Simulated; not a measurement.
Computed with an electronic-structure code, DFT PBE, scalar-relativistic, plane waves, PAW. Several structures of GdTi₂F₂ were relaxed, and the powder pattern of one of them was computed from 10° to 70° in 2θ (λ = 1.5406 Å; lines under 1 % are left out).

Cu Kα1 powder pattern (kinematic, no thermal factors).
2θ (°) (relative intensity): 21.50 (26), 21.85 (11), 30.84 (100), 37.69 (73), 43.80 (5), 43.99 (11), 44.55 (15), 49.47 (27), 49.98 (7), 59.14 (4), 59.74 (35), 63.82 (25), 64.26 (3), 68.05 (11)

**Question.** Which structure gives it?
1.

```
Gd Ti F
1.0
     3.06971    0.00000    0.00000
    -1.53485    2.65844    0.00000
     0.00000    0.00000   22.55926
Gd Ti F
2 4 4
Direct
  0.00000 0.00000 0.50000
  0.00000 0.00000 0.00000
  0.33333 0.66667 0.11772
  0.66667 0.33333 0.88228
  0.66667 0.33333 0.61772
  0.33333 0.66667 0.38228
  0.33333 0.66667 0.67138
  0.66667 0.33333 0.32863
  0.66667 0.33333 0.17137
  0.33333 0.66667 0.82862
```

2.

```
Gd Ti F
1.0
     3.08671    0.00000    0.00000
    -1.54336    2.67317    0.00000
     0.00000    0.00000    9.33338
Gd Ti F
1 2 2
Direct
  0.00000 0.00000 0.00000
  0.33333 0.66667 0.60960
  0.66667 0.33333 0.39040
  0.33333 0.66667 0.19919
  0.66667 0.33333 0.80081
```

3.

```
Gd Ti F
1.0
     4.76904    0.00000    0.00000
    -2.38452    4.13011    0.00000
     0.00000    0.00000    4.06428
Gd Ti F
1 2 2
Direct
  0.00000 0.00000 0.50000
  0.33333 0.66667 0.00000
  0.66667 0.33333 0.00000
  0.33333 0.66667 0.50000
  0.66667 0.33333 0.50000
```

**Answer.** 3. Its strongest line, at 2θ = 30.84°, has d = λ/(2 sin θ) = 2.897 Å and is the (1 0 1) reflection of the conventional P6/mmm cell with a = 4.769 Å, c = 4.064 Å. The others have their strongest lines at 37.4° (1); 34.9° (2).

The cells needn't be stable.
